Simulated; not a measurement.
# LaNi2P2 (ThCr2Si2 type): zero-pressure volume and bulk modulus with PBE + D4

One table from this session's results is given with a row withheld; the runs are named, their logs left out.

Computed with an electronic-structure code (DFT PBE + D4, scalar-relativistic, plane waves, PAW, unless a step's input says otherwise).

1 further run of the same task is left out (set aside as unsound or not needed).

## The structure to begin with

The structure is tetragonal, space group I4/mmm (No. 139). Conventional cell: a = 4.004 Å, b = 4.004 Å, c = 9.647 Å, α = 90.00°, β = 90.00°, γ = 90.00°. La (site symmetry 4/mmm) has 10 P at 3.10 to 3.56 Å and 8 Ni at 3.13 Å as nearest neighbours. Around Ni (site symmetry -4m2) lie 4 P at 2.31 Å. Around P (site symmetry 4mm) lie 4 Ni at 2.31 Å and 1 P at 2.53 Å and 4 La at 3.10 Å.

As a file:

```xyz
5
Lattice="-2.0020 2.0020 4.8233 2.0020 -2.0020 4.8233 2.0020 2.0020 -4.8233" Properties=species:S:1:pos:R:3 pbc="T T T"
La    0.0000    0.0000    0.0000
Ni    0.0000    2.0020    2.4117
Ni    2.0020    0.0000    2.4117
P     0.0000    0.0000    3.5563
P     0.0000    0.0000    6.0903
```

At PBE, an earlier run found 0.70 GPa for this cell of 15.465 Å³/atom (8×8×8 mesh), no gap, no moment left.

The first run:

Input file input.yaml:

```yaml
crystal:
  lattice:
    - [-2.0019815525, 2.0019815525, 4.8233126181]
    - [2.0019815525, -2.0019815525, 4.8233126181]
    - [2.0019815525, 2.0019815525, -4.8233126181]
  atoms:
    - { symbol: La, position: [0.0, 0.0, 0.0] }
    - { symbol: Ni, position: [0.75, 0.25, 0.5], spin: 0.05 }
    - { symbol: Ni, position: [0.25, 0.75, 0.5], spin: -0.05 }
    - { symbol: P, position: [0.3686623044, 0.3686623044, 0.0] }
    - { symbol: P, position: [0.6313376956, 0.6313376956, 0.0] }
basis:
  ecutwfc: 420
  ecutrho_ratio: 4
kpoints:
  mp_grid: { grid: [8, 8, 8] }
hamiltonian:
  xc: pbe
  dispersion: d4
scf:
  occupations: { method: gaussian, width: 0.05 }
output:
  forces: true
  stress: true
  eigenvalues: true
  populations: true
magnetization:
  spin_polarized: true
relax:
  f_tol: 0.02
  max_steps: 40
  cell: { stress_tol: 0.2, fix: [volume] }
checkpoint:
  read: start.run
  write: ck
  compress: false
  write_wavefunctions: false
  write_every: 100000
```

start.run holds the state of a PBE run on this cell.

Run with:

```bash
$ dft run input.yaml --threads 8 --pin off --max-ram 12288MiB --backend cpu --events-out ev --progress --plain --runs-dir out
```

Among the steps run: At the given cell; Stepping to 15.090 Å³/atom; Stepping to 14.998 Å³/atom; Volume × 0.98 of the new zero; Volume × 1.02 of the new zero; Volume × 0.96 of the new zero; Volume × 1.04 of the new zero.

One of the session's tables, all rows but one given; the rest of the session is left out.

It belongs to the step «Energy and pressure against volume». 

| volume (Å³/atom) | energy (meV/atom) | pressure (GPa) |
| --- | --- | --- |
| 14.398 | 11.28 | 6.27 |
| 14.698 | ? | ? |
| 14.998 | 0.00 | 0.02 |
| 15.297 | 2.38 | -2.43 |
| 15.597 | 8.85 | -4.52 |

**Question.** Estimate the row for volume (Å³/atom) = 14.698.

Worked estimate for «energy (meV/atom)». A straight line through the neighbours (14.398, 11.28) and (14.998, 0.00) gives 11.28 + (0.00 − 11.28) × (14.698 − 14.398) / (14.998 − 14.398) = 5.64; a parabola fitted to 3 rows on both sides gives 2.96.

**Answer.** energy (meV/atom): 2.71; pressure (GPa): 2.94. In «energy (meV/atom)» the line misses by +2.93 and the parabola by +0.25.

Limits of these values: Warnings in the runs' records: seeded moment not kept.

Timing: 8 of the runs behind this (inputs of 5 atoms) needed 8.5 to 33 s of wall time each (median 27 s), on 8 threads of Arm Neoverse V2. Of these: PBE fixed-volume relaxation, 27 s. The hosts were shared, and the program was a development build.
